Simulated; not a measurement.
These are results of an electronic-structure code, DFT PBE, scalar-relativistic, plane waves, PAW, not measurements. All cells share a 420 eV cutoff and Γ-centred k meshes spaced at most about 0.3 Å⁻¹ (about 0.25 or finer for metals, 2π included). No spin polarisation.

Energies over the elements count from the elements' standard structures at the same level (O₂ as a molecule), with no fitted energy shifts.

Temperature and zero-point effects are left out. The comparison covers the computed candidates alone. Spin–orbit coupling, which can matter for Te, is left out. The reference form of Te is held partly by dispersion forces, which this level lacks.

A search for Te2O gave 10 distinct relaxed structures. Coordination counts O atoms around Te (those within 1.25 times the shortest such distance or 1.15 times the sum of covalent radii, 1.27 where that leaves under three; the shortest distance is added where it exceeds 1.18 times the sum of covalent radii). Cells relaxed within their symmetry can be saddle points.

Question: Which structure of Te2O came out lowest?

Answer: The one with space group P4/nmm (No. 129), reached from: Cu2Sb type (P4/nmm). It has a = 6.029 Å, c = 4.423 Å, 26.8 Å³/atom, no gap on the mesh. Te on a site of symmetry -4m2 is surrounded by 4 Te at 3.10 Å and 4 O at 3.54 Å; Te on a site of symmetry 4mm has 1 O at 1.86 Å, 1 O at 2.56 Å and 4 Te at 3.10 Å; around O lie 1 Te at 1.86 Å, 1 Te at 2.56 Å and 4 Te at 3.54 Å. Its energy over the elements is −0.19 eV/atom. A negative formation energy is needed for stability but isn't enough: competing phases decide. An observed structure of this formula, if there is one, may be missing.

```cif
data_structure
_symmetry_space_group_name_H-M 'P 1'
_symmetry_Int_Tables_number 1
_cell_length_a 6.0294
_cell_length_b 6.0294
_cell_length_c 4.4228
_cell_angle_alpha 90.000
_cell_angle_beta 90.000
_cell_angle_gamma 90.000
_cell_volume 160.78
loop_
_atom_site_label
_atom_site_type_symbol
_atom_site_fract_x
_atom_site_fract_y
_atom_site_fract_z
_atom_site_occupancy
Te1 Te 0.00000 0.00000 0.00000 1
Te2 Te 0.50000 0.50000 0.00000 1
Te3 Te 0.00000 0.50000 0.15901 1
Te4 Te 0.50000 0.00000 0.84099 1
O1 O 0.00000 0.50000 0.57929 1
O2 O 0.50000 0.00000 0.42071 1
```

Question: How much higher is the P6/mmm structure with 23.6 Å³/atom and coordination Te 1 (reached from: random cell)?

Answer: 199 meV/atom. It has no gap on its mesh.

Question: How much higher is the P-3m1 structure with 21.2 Å³/atom and coordination Te 3 from 2.7 Å (reached from: CrTe2 type (P-3m1))?

Answer: 190 meV/atom. It has the anti-cadmium iodide type. It has no gap on its mesh. It holds Te–Te nets (shortest 2.94 Å).

Some structure types and database cells were kept out of the candidates from the start, so a known form may be missing.
